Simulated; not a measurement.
Level of theory: DFT PBE, scalar-relativistic, plane waves, PAW. All cells share a 420 eV cutoff and Γ-centred k meshes spaced at most about 0.3 Å⁻¹ (about 0.25 or finer for metals, 2π included). No spin polarisation.

These are static total energies at zero pressure.

Two forms of Mg₄CdS₃ were relaxed alike.

A.

```yaml
crystal:
  lattice:
    - [3.62919, 0.00000, 0.00000]
    - [-1.81460, 3.14297, 0.00000]
    - [0.00000, 0.00000, 13.91122]
  atoms:
    - { symbol: Mg, position: [0.33333, 0.66667, 0.60912] }
    - { symbol: Mg, position: [0.66667, 0.33333, 0.39088] }
    - { symbol: Mg, position: [0.66667, 0.33333, 0.16653] }
    - { symbol: Mg, position: [0.33333, 0.66667, 0.83347] }
    - { symbol: Cd, position: [0.00000, 0.00000, 0.00000] }
    - { symbol: S, position: [0.66667, 0.33333, 0.72131] }
    - { symbol: S, position: [0.33333, 0.66667, 0.27869] }
    - { symbol: S, position: [0.00000, 0.00000, 0.50000] }
```

B.

```yaml
crystal:
  lattice:
    - [3.60699, 0.00000, 0.00000]
    - [0.00000, 3.60991, 0.00000]
    - [0.00000, 0.00000, 14.20596]
  atoms:
    - { symbol: Mg, position: [0.00000, 0.00000, 0.66905] }
    - { symbol: Mg, position: [0.50000, 0.00000, 0.15545] }
    - { symbol: Mg, position: [0.50000, 0.50000, 0.82427] }
    - { symbol: Mg, position: [0.00000, 0.50000, 0.31730] }
    - { symbol: Cd, position: [0.00000, 0.00000, 0.91341] }
    - { symbol: S, position: [0.50000, 0.00000, 0.33777] }
    - { symbol: S, position: [0.50000, 0.50000, 0.64548] }
    - { symbol: S, position: [0.00000, 0.50000, 0.13727] }
```

Question: Which is lower in energy, and by how much?

Answer: A is lower, by 141 meV/atom. A has space group P-3m1 (No. 164), 19.8 Å³/atom and no gap on its mesh; B has space group Pmm2 (No. 25), 23.1 Å³/atom and no gap. Counting S atoms around Cd and Mg (those within 1.25 times the shortest such distance or 1.15 times the sum of covalent radii; the shortest distance is added where it is long for a bond; a slash parts the counts of unlike sites), A has Mg 3/6, Cd 6 from 4.4 Å and B has Mg 1/4/5, Cd 2 from 3.7 Å. Both come from invented guesses.

No dispersion correction is applied, so the spacing and binding between layers, chains or molecules are poorly described (Pmm2), and this can change margins and order among such cells. Cells relaxed within their symmetry can be saddle points.

A is favoured over B by 141 meV/atom, and it is also the denser form. In both, sulfur binds to magnesium and the Cd–S contacts are too long for bonds, as expected when the more electropositive metal claims the sulfide. A consists of Mg–S slabs with cadmium layers between their magnesium faces, and every sulfur keeps six magnesium neighbours, octahedral around the central sulfur layer and trigonal prismatic around the two outer ones. B cuts the Mg–S network into thinner pieces, with an open space between sulfur-bearing faces and several under-coordinated ions. This loss of Madelung energy probably accounts for much of the margin, though missing dispersion attraction across that space may contribute.

The absence of a gap fits the electron count: magnesium supplies more electrons than the sulfides can take up, and the surplus probably occupies Mg–Cd metallic states. Cadmium is thus better seen as part of an intermetallic layer than as Cd²⁺. The ordering of these two cells does not show that the compound would resist separation into MgS and a Mg–Cd alloy.
